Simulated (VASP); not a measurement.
The system is DyTe.

```xyz
2
Lattice="3.6934 0.0000 0.0000 0.0000 3.6934 0.0000 0.0000 0.0000 3.6934" Properties=species:S:1:pos:R:3 pbc="T T T"
Dy    0.0000    0.0000    0.0000
Te    1.8467    1.8467    1.8467
```

The cell comes from a database or a generator and needn't be the stable form of this composition.

Base run:

```yaml
Program: VASP 6.6.1
Functional: PBE
Potentials_or_basis: VASP PAW PBE potentials, release 64 (Dy, Te)
Cutoff: 520 eV
k_mesh: 5 × 5 × 5
Occupations: gaussian, width 0.05 eV
Spin: collinear spin, ferromagnetic start
Starting_moments: "[5.0, 0.0] μB"
Hubbard_terms: Dy f U = 4 eV
```

Its results: band gap on the k mesh none (metal or under the smearing width); pressure 9.9 GPa; net moment 4.32 μB per cell; site moments Dy +4.29; Te -0.01 μB.

Q: The run is repeated on the same cell with these changes: functional from PBE to PBEsol; hubbard terms from Dy f U = 4 eV to Dy f U = 8 eV. What comes out?

A: Band gap on the k mesh none (metal or under the smearing width); pressure 8.7 GPa; net moment 4.27 μB per cell; site moments Dy +4.13; Te -0.01 μB.

Several settings changed at once, so the effect can't be laid on one alone.

Caveats: the magnetic or orbital state may not be the lowest; spin-orbit coupling is left out, which moves the levels of the heavy elements; the PAW data sets were made with another functional, which shifts forces and pressure a little (some runs).

Wall time of the runs with 2 atoms in the input: PBE+U single point, 60 s; PBEsol+U single point, 90 s. They ran on one MPI rank of Intel Xeon Platinum 8259CL (Skylake/Cascade Lake). Launch command: `mpirun -np 1 vasp_std > vasp.out`. The times give a sense of scale, and aren't a controlled comparison. The hosts were shared with other jobs.
